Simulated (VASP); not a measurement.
## WS2: single point with PBEsol+D3(BJ)

Slab: WS2, a slab with vacuum.

```
S W
1.0
     3.14962    0.00000    0.00000
    -1.57481    2.72765    0.00000
     0.00000    0.00000   24.54000
S W
2 1
Direct
  0.66667 0.33333 0.31637
  0.66667 0.33333 0.44359
  0.33333 0.66667 0.38000
```

The cell was built by a generator and needn't be a form met in nature.

```
Program             : VASP 6.6.1
Task                : single point
Functional          : PBEsol
Dispersion          : D3(BJ)
Potentials or basis : VASP PAW PBE potentials, release 64 (S, W_sv)
Cutoff              : 520 eV
k mesh              : 12 × 12 × 1
Occupations         : gaussian, width 0.04 eV
Spin                : no spin polarisation
```

```
Largest force              : 0.070 eV/Å
Band gap on the k mesh     : 1.91 eV, direct
Dispersion energy per atom : -0.248 eV
```

Forces in eV/Å, atoms in the order of the input:
```
S    0.000  0.000 -0.051
S    0.000  0.000  0.070
W    0.000  0.000 -0.020
```

Levels at points of the mesh, in eV from the valence-band top:
```
           k point  band 9  band 10  band 11  band 12  band 13  band 14  band 15  band 16  band 17  band 18
(0.00, 0.00, 0.00)   -2.88    -2.16    -1.59    -1.59    -0.10     2.99     2.99     3.18     3.18     5.12
(0.50, 0.00, 0.00)   -4.52    -3.46    -2.16    -1.21    -0.96     2.99     3.43     4.10     4.88     5.17
```

Wall time 78 s on 1 thread of AMD EPYC 9R45 (Zen 5), with other jobs on the host, peak memory 0.31 GiB.

Caveat: the PAW data sets were made with another functional, which shifts forces and pressure a little; spin-orbit coupling is left out, which moves the levels of the heavy elements.
